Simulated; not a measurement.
# Convergence notes, G0W0 on BeF2 (fluorite)

Fluorite BeF2, relaxed with r2SCAN; one-shot G0W0 without spin-orbit coupling. Spin-unpolarised throughout. Whether this structure exists isn't addressed.

```
CELL_PARAMETERS angstrom
0.00000 2.26098 2.26098
2.26098 0.00000 2.26098
2.26098 2.26098 0.00000
ATOMIC_POSITIONS crystal
Be 0.00000 0.00000 0.00000
F 0.25000 0.25000 0.25000
F 0.75000 0.75000 0.75000
```

Gaps are read over the mesh points alone. G0W0 here is at a finite number of bands, screening cutoff and k mesh, not at the basis limit.
```csv
start,potentials,frequency model,mesh,empty bands,screening cutoff (eV),Kohn-Sham gap (eV),G0W0 gap (eV),rough cost
PBE,PAW,contour deformation,6×6×6,37,80,6.41,9.44,10 core-seconds
PBE,PAW,contour deformation,6×6×6,86,140,6.41,9.54,24 core-seconds
PBE,PAW,contour deformation,6×6×6,159,210,6.41,9.70,70 core-seconds
HSE06,PAW,contour deformation,6×6×6,86,140,8.57,10.48,60 core-seconds
LDA,PAW,contour deformation,6×6×6,86,140,6.29,9.58,24 core-seconds
r2SCAN,PAW,contour deformation,6×6×6,86,140,7.34,9.99,30 core-seconds
PBE,PAW,Godby-Needs pole,6×6×6,86,140,6.41,9.51,29 core-seconds
PBE,PAW,contour deformation,8×8×8,37,80,6.41,9.43,50 core-seconds
PBE,norm-conserving,contour deformation,6×6×6,86,140,6.41,9.49,2 core-minutes
```

The quasiparticle gap on this mesh is 9.70 eV (X to Γ), against 6.41 eV from PBE: +3.29 eV. Renormalisation factors Z lie between 0.79 and 0.87.

Raising bands and cutoff together moves the gap by +0.10 eV (80 to 140 eV), then +0.16 eV (140 to 210 eV); the last step is still large, so the basis limit isn't reached. Starting from HSE06 (8.57 eV against PBE's 6.41 eV) gives 10.48 eV, +0.94 eV from G0W0@PBE at the same screening cutoff. Starting from LDA (6.29 eV against PBE's 6.41 eV) gives 9.58 eV, +0.04 eV from G0W0@PBE at the same screening cutoff. Starting from r2SCAN (7.34 eV against PBE's 6.41 eV) gives 9.99 eV, +0.45 eV from G0W0@PBE at the same screening cutoff. The Godby-Needs plasmon pole differs from contour deformation by -0.03 eV. An 8×8×8 mesh in place of 6×6×6 changes the opening over PBE by -0.01 eV (the gap on the mesh by -0.01 eV). Norm-conserving potentials (wave cutoff 1800 eV against 420 eV) shift the quasiparticle gap by -0.05 eV and the PBE gap by 0.00 eV. r2SCAN runs take a wave cutoff of 500 eV.

Hardware for the timed runs behind this: 2 threads of Arm Neoverse V1. The hosts were shared with other jobs. The program was a development build.
